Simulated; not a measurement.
**WS2: the cell at several levels of theory**

Aim: relax a WS2 bilayer, stacking AB' with PBE-D3(BJ), r2SCAN+rVV10 and PBE-D4 and see how far the functionals disagree on the cell. This is a trial cell built on a prototype, not taken from a measured structure, and it needn't be the compound's ground state.

Code: an electronic-structure code. PAW datasets, plane waves, zero pressure. All values are calculated for a non-magnetic cell, which may be hypothetical.

## (1) The system as given

In-plane lattice: a = 3.601 Å, b = 3.601 Å, γ = 120.0°; thickness between the outer nuclei 10.05 Å. W has 6 S at 2.72 Å; S has 3 W at 2.72 Å and 1 S at 3.02 Å; S has 3 W at 2.72 Å.

Coordinates:

```
W S
1.0
     3.60136    0.00000    0.00000
    -1.80068    3.11887    0.00000
     0.00000    0.00000   28.00000
W S
2 4
Direct
  0.33333 0.66667 0.38333
  0.00000 0.00000 0.61667
  0.66667 0.33333 0.44612
  0.66667 0.33333 0.32053
  0.66667 0.33333 0.67947
  0.66667 0.33333 0.55388
```
Two periodic directions, a and b.

## (2) Relaxing with PBE-D3(BJ)

input.yaml reads:

```yaml
crystal:
  lattice:
    - [3.60135678, 0.0, 0.0]
    - [-1.80067839, 3.1188664596, 0.0]
    - [0.0, 0.0, 28.0]
  atoms:
    - { symbol: W, position: [0.3333333333, 0.6666666667, 0.3833252614] }
    - { symbol: S, position: [0.6666666667, 0.3333333333, 0.4461160714] }
    - { symbol: S, position: [0.6666666667, 0.3333333333, 0.3205344514] }
    - { symbol: W, position: [0.0, 0.0, 0.6166747386] }
    - { symbol: S, position: [0.6666666667, 0.3333333333, 0.6794655486] }
    - { symbol: S, position: [0.6666666667, 0.3333333333, 0.5538839286] }
  periodic: [true, true, false]
kpoints:
  mp_grid: { grid: [12, 12, 1] }
hamiltonian:
  xc: pbe
  dispersion: d3bj
scf:
  occupations: { method: fermi_dirac, width: 0.02 }
relax:
  f_tol: 0.005
  cell: {}
```

The run is started by

```bash
dft run input.yaml --threads 4 --pin off --max-ram 5529MiB --backend cpu --events-out ev --progress --plain --runs-dir out
```

Further steps of the session: Relaxing with r2SCAN+rVV10; Relaxation with PBE-D4.

What does the calculation give? Wanted: for each run, a; area; SCF geometries.

As calculated:

| level | a (Å) | area (Å²/atom) | SCF geometries |
| --- | --- | --- | --- |
| PBE-D3(BJ) | 3.157 | 1.439 | 10 |
| r2SCAN+rVV10 | 3.169 | 1.449 | 6 |
| PBE-D4 | 3.156 | 1.438 | 4 |

From the start to the first minimum the area moved by -23.1 %. The area runs from PBE-D4 (least) to r2SCAN+rVV10 (most), a spread of 0.8 %, or 0.4 % in length if all axes shared it alike.

Wall times with 6 atoms in the input: PBE-D4 relaxation, 7.2 s; PBE-D3(BJ) relaxation, 21 s; r2SCAN+rVV10 relaxation, 47 s. They ran on 4 threads of AMD EPYC 9R45 (Zen 5). The times give a sense of scale, and aren't a controlled comparison. The hosts were shared with other jobs. The program was a development build.
